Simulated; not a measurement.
**Cs2KYF6: settings compared**

Launch command:

```bash
dft run input.yaml --threads 1 --pin off --max-ram 2560MiB --backend cpu --events-out ev --progress --plain --runs-dir out
```

The input file (plane waves):

```yaml
crystal:
  lattice:
    - [0.0, 4.692985, 4.692985]
    - [4.692985, 0.0, 4.692985]
    - [4.692985, 4.692985, 0.0]
  atoms:
    - { symbol: F, position: [0.75, 0.25, 0.25] }
    - { symbol: F, position: [0.25, 0.75, 0.25] }
    - { symbol: F, position: [0.25, 0.75, 0.75] }
    - { symbol: F, position: [0.75, 0.25, 0.75] }
    - { symbol: F, position: [0.25, 0.25, 0.75] }
    - { symbol: F, position: [0.75, 0.75, 0.25] }
    - { symbol: "Y", position: [0.0, 0.0, 0.0] }
    - { symbol: Cs, position: [0.25, 0.25, 0.25] }
    - { symbol: Cs, position: [0.75, 0.75, 0.75] }
    - { symbol: K, position: [0.5, 0.5, 0.5] }
  symmetry: { tolerance: 0.0003 }
kpoints:
  mp_grid: { grid: [4, 4, 4], shift: [0, 0, 0] }
magnetization:
  spin_polarized: false
scf:
  occupations: { method: fermi_dirac }
hamiltonian:
  pseudopotentials: { kind: paw }
  xc: pbe
basis:
  ecutwfc: 420
output:
  forces: true
  stress: true
  eigenvalues: true
```

Origin of the cell: a known structure type with other elements, at an estimated volume, so it need not be a known compound.

The smearing width isn't typed, so it takes its default of 0.1 eV.

Output of this run (shortened):

```
SCF iter   1: F=—  HF=-21593.435167 eV  Δρ=5.18e-4  dr2=5.90e-4
SCF iter   2: F=—  HF=-21593.437172 eV  Δρ=4.23e-4  dr2=2.42e-4
SCF iter   3: F=—  HF=-21593.437296 eV  Δρ=1.48e-4  dr2=5.73e-5
SCF iter   4: F=—  HF=-21593.437164 eV  Δρ=7.28e-5  dr2=1.71e-5
SCF iter   5: F=—  HF=-21593.437178 eV  Δρ=2.81e-5  dr2=2.23e-6
SCF iter   6: F=-21593.437178 eV  HF=-21593.437178 eV  Δρ=2.16e-6  dr2=1.70e-8
SCF 1 converged in 6 iterations: F = -21593.437178 eV  dr2 = 1.70e-8
SCF converged after 6 iterations
Free energy (F): -21593.437178 eV
Harris-Foulkes:  -21593.437178 eV  (|F-HF|=3.25e-9)
Internal energy: -21593.437178 eV  (E = F + TS)
E sigma→0 (E₀):  -21593.437178 eV
Fermi energy:    5.483629 eV
--- Per-component energies (eV) ---
  E_band       = -499.017201
  E_kinetic    = 2083.598837
  E_local      = -5664.308794  (includes V_loc(G=0)·N_el)
  E_nonlocal   = 561.471077
  E_hartree    = 2137.553896
  E_xc         = -1141.139802
  E_vxc        = -1236.995700  (∫ρ·V_xc dr)
  E_paw        = -14942.117508  (= ΣΔE_a)
  E_vpaw       = -517.897102  (= ΣTr[D̂ρ^β])
  E_aug_tail   = 0.012253  (compensation charges beyond the density's cutoff)
  E_ewald      = -4628.507138
  E_smearing   = -0.000000  (= −TS)
  Σ components = -21593.437178   (vs F -21593.437178, Δ=0.00e0)
--- Forces (eV/Å), atoms counted from 1 ---
  atom   1  F     -2.478644    -0.000000     0.000000
  atom   2  F     -0.000000    -2.478644     0.000000
  atom   3  F      2.478644     0.000000     0.000000
  atom   4  F     -0.000000     2.478644    -0.000000
  atom   5  F      0.000000    -0.000000    -2.478644
  atom   6  F     -0.000000     0.000000     2.478644
  atom   7  Y     -0.000000     0.000000    -0.000000
  atom   8  Cs     0.000000    -0.000000     0.000000
  atom   9  Cs    -0.000000     0.000000    -0.000000
  atom  10  K      0.000000    -0.000000    -0.000000
  max |Σ_I F_I| component: 8.88e-16 eV/Å
--- Stress (GPa, compression-positive) ---
       -0.792336       0.000000      -0.000000
        0.000000      -0.792336       0.000000
        0.000000      -0.000000      -0.792336
  P = ⅓ Tr σ = -0.7923 GPa (-7.923 kbar)
```

The same input was run again with these changes:

1. `kpoints.mp_grid.grid` [4, 4, 4] → [5, 5, 5]
2. `scf.initial_density.chi_scale` default → 0.3
3. `scf.mixing.algorithm` default → anderson; `scf.mixing.beta` default → 0.1
4. `kpoints.mp_grid` misspelt as Mp_grid; `scf.max_iter` default → 50

```
 run            end  SCF iterations  P (GPa)  max force component (eV/Å)  moment (μB)  ΔE(σ→0) (meV/atom)
base      converged               6    -0.79                       2.479            –                   0
   1      converged               6    -0.79                       2.479            –               -0.02
   2      converged              12    -0.79                       2.479            –                0.00
   3      converged               9    -0.79                       2.479            –                0.00
   4  input refused               0        –                           –            –                   –
```

Energies are compared only where functional, datasets, charge and starting cell are the same.

The base run took 7.6 s on 1 thread of Arm Neoverse V1, on a shared host, peak memory 0.47 GiB, from the program's own first density.
